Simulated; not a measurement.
Computed with DFT PBE, scalar-relativistic, plane waves, PAW. Settings: cutoff 420 eV, Γ-centred meshes spaced at most about 0.3 Å⁻¹, and about 0.25 Å⁻¹ or finer for metals (2π included), Gaussian smearing. No spin polarisation.

All energies are static (0 K, no zero-point motion).

Question: Order these relaxed structures of Zr2Cl by energy, lowest first, with the energy over the lowest of them.
A.

```xyz
6
Lattice="3.3406 0.0000 0.0000 -1.6703 2.8930 0.0000 0.0000 0.0000 15.2116" Properties=species:S:1:pos:R:3 pbc="T T T"
Zr    0.0000    0.0000   11.4446
Zr    0.0000    0.0000    3.7670
Zr    0.0000    1.9287    1.2826
Zr    1.6703    0.9643   13.9291
Cl    0.0000    1.9287    9.6654
Cl    1.6703    0.9643    5.5462
```

B.

```xyz
6
Lattice="3.1493 0.0000 0.0000 0.0000 6.0472 0.0000 0.0000 0.0000 10.5969" Properties=species:S:1:pos:R:3 pbc="T T T"
Zr    0.7873    1.4942    1.2653
Zr    0.7873    4.5530    1.2653
Zr    2.3620    1.4942    9.3317
Zr    2.3620    4.5530    9.3317
Cl    0.7873    3.0236    3.2839
Cl    2.3620    3.0236    7.3131
```

Answer: A (0 meV/atom), B (631 meV/atom). Forms: A P-3m1; B Pmma. Counting Cl atoms around Zr (those within 1.25 times the shortest such distance or 1.15 times the sum of covalent radii, 1.27 where that leaves under three; a plus sign parts nearer from farther groups; the shortest distance is added where it exceeds 1.18 times the sum of covalent radii; a slash parts the counts of unlike sites): A has Zr 3/3+3 from 4.7 Å; B has Zr 1. Both come from invented guesses.

No dispersion correction is applied, so the spacing and binding between layers, chains or molecules are poorly described (Pmma), and this can change margins and order among such cells. Cells relaxed within their symmetry can be saddle points. Some types were kept out of the candidates beforehand, so the set may lack a known form.
